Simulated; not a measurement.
Theory: DFT PBE, scalar-relativistic, plane waves, PAW. All cells share a 420 eV cutoff and Γ-centred k meshes spaced at most about 0.3 Å⁻¹ (about 0.25 or finer for metals, 2π included). No spin polarisation in the final relaxations.

All energies are static (0 K, no zero-point motion).

Compare these two cells of BeAu, each relaxed at this level.

A.

```xyz
2
Lattice="2.7685 0.0000 0.0000 -1.3842 2.3976 0.0000 0.0000 0.0000 4.6918" Properties=species:S:1:pos:R:3 pbc="T T T"
Be    0.0000    0.0000    0.0000
Au    0.0000    0.0000    2.3459
```

B.

```xyz
4
Lattice="2.7450 0.0000 0.0000 0.0000 2.7450 0.0000 0.0000 0.0000 8.0049" Properties=species:S:1:pos:R:3 pbc="T T T"
Be    0.0000    0.0000    6.0037
Be    0.0000    0.0000    2.0012
Au    1.3725    0.0000    4.0025
Au    0.0000    1.3725    0.0000
```

Problem. Which form is favoured at zero pressure, and by what margin per atom?

Solution. B is lower, by 245 meV/atom. A has space group P6/mmm (No. 191), 15.6 Å³/atom and no gap on its mesh; B has space group P4_2/mmc (No. 131), 15.1 Å³/atom and no gap. Counting all near atoms (those within 1.25 times the shortest distance at each site; a plus sign parts nearer from farther groups), A has Be 2+6, Au 2+6 and B has Be 4+4, Au 4+4. The denser one is the lower, and pressure would at first widen the difference. Even the lower one lies +0.27 eV/atom against the reference forms of the elements (uncorrected), so neither is stable at this level. In A, Be has 2 Au at 2.35 Å and 6 Be at 2.77 Å; Au has 2 Be at 2.35 Å and 6 Au at 2.77 Å. In B, around Be lie 4 Au at 2.43 Å and 4 Be at 2.75 Å; Au has 4 Be at 2.43 Å and 4 Au at 2.75 Å. Both come from invented guesses. A third cell relaxed alike, in P-6m2, lies 0.32 eV/atom below the lower of the two. The part of the Crystallography Open Database at hand lists BeAu in space group No. 198, which no cell shown has.

Spin–orbit coupling, which can matter for Au, is left out. Cells relaxed within their symmetry can be saddle points.

Timing: 3 of the runs behind this (PBE cell relaxation; inputs of 2 to 4 atoms) needed 40 s to 1.7 min of wall time each, on one thread of Arm Neoverse V2. Launch command: `dft run input.yaml --threads 1 --pin off --max-ram 2560MiB --backend cpu --events-out ev --progress --plain --runs-dir out`. The hosts were shared, and the program was a development build.
